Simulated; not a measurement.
## Cu4Sn: stable or not

The structure comes from a generated guess, relaxed at this level; another structure or a mixture of phases may lie lower.

These are results of DFT PBE, scalar-relativistic, plane waves, PAW, not measurements. Plane waves to 420 eV, a 12×12×12 mesh through Γ for the 5-atom cell and 0.10 eV Gaussian smearing; no spin polarisation.

```xyz
5
Lattice="-3.0343 3.0343 1.9063 3.0343 -3.0343 1.9063 3.0343 3.0343 -1.9063" Properties=species:S:1:pos:R:3 pbc="T T T"
Cu   -0.5897    1.8890    1.9063
Cu    1.1453    2.4446    0.0000
Cu    1.8890    0.5897    1.9063
Cu    3.6240    1.1453    0.0000
Sn    0.0000    0.0000    0.0000
```

Energies over the elements count from the elements' standard structures at the same level, with no fitted energy shifts. The references include grey tin.

Problem. These tests were run: energy against the elements; random kick, then relaxation without symmetry; phonons at Γ; elastic tensor. What do they show?

Solution.

```tsv
test	result
energy against the elements	+0.03 eV/atom
random kick, then relaxation without symmetry	returns
phonons at Γ	lowest optical mode 97 cm⁻¹
elastic tensor	least eigenvalue 17 GPa
```

It fails one test: energy against the elements. It may still be a metastable minimum. Undecided within the accuracy: elastic tensor.

The k mesh leaves some 4 meV/atom of noise in the energy of each metallic cell. The kick test ran on a coarse mesh. The run for the phonons used a 12×12×12 k mesh and Fermi–Dirac smearing of 0.15 eV. The run for the elastic tensor used a 12×12×12 k mesh and Fermi–Dirac smearing of 0.15 eV.

Wall times, where recorded: PBE single point (5 atoms), 2.3 s; PBE cell relaxation (2 runs, 5 atoms), 25 to 82 s each; PBE phonon run, 15 min; PBE elastic-constant run (5 atoms), 21 min. They ran on one thread of AMD EPYC 9R45 (Zen 5). Launch command: `dft run input.yaml --threads 1 --pin off --max-ram 2560MiB --backend cpu --events-out ev --progress --plain --runs-dir out`. This isn't a like-for-like benchmark. The hosts were shared with other jobs. The program was a development build.
